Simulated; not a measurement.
**LaSb (zincblende structure)**

Level of theory: DFT, r²SCAN, scalar-relativistic, no spin polarisation; plane waves to 500 eV with PAW datasets, 6×6×6 k-mesh, Gaussian smearing of 0.05 eV. The datasets are the program's generated set soft_2.

```
La Sb
1.0
     0.00000    3.63816    3.63816
     3.63816    0.00000    3.63816
     3.63816    3.63816    0.00000
La Sb
1 1
Direct
  0.00000 0.00000 0.00000
  0.25000 0.25000 0.25000
```

This is a trial structure; measured cells of the compound in the Crystallography Open Database are in space group Fm-3m (rock salt).

Elastic constants come from the stress of slightly strained cells with relaxed atoms, in GPa, Voigt order xx, yy, zz, yz, xz, xy in the Cartesian frame of the vectors above.

```
35.8 34.0 34.0  0.0  0.0  0.0
34.0 35.8 34.0  0.0  0.0  0.0
34.0 34.0 35.8  0.0  0.0  0.0
 0.0  0.0  0.0  4.6  0.0  0.0
 0.0  0.0  0.0  0.0  4.6  0.0
 0.0  0.0  0.0  0.0  0.0  4.6
```

Question: Is the crystal mechanically stable, and what are its polycrystalline moduli?

Answer: Barely stable, as one strain costs little beside K, so the averaged shear moduli are uncertain: the smallest eigenvalue of the tensor is 1.8 GPa. Hill averages: K = 35 GPa, G = 2.4 GPa, E = 7.1 GPa, ν = 0.47.

The equation of state, an independent route, gives B0 = 35 GPa, against 35 GPa here.

 Scalar-relativistic only: spin–orbit splittings of the heavy atoms' levels are missing.

Wall-clock times with 2 atoms in the input, where recorded: r2SCAN single point (6 runs), 1.4 to 8.7 s each; r2SCAN elastic-constant run, 26 s. They ran on 2 threads (processor not recorded). This isn't a like-for-like benchmark. The program was a development build.
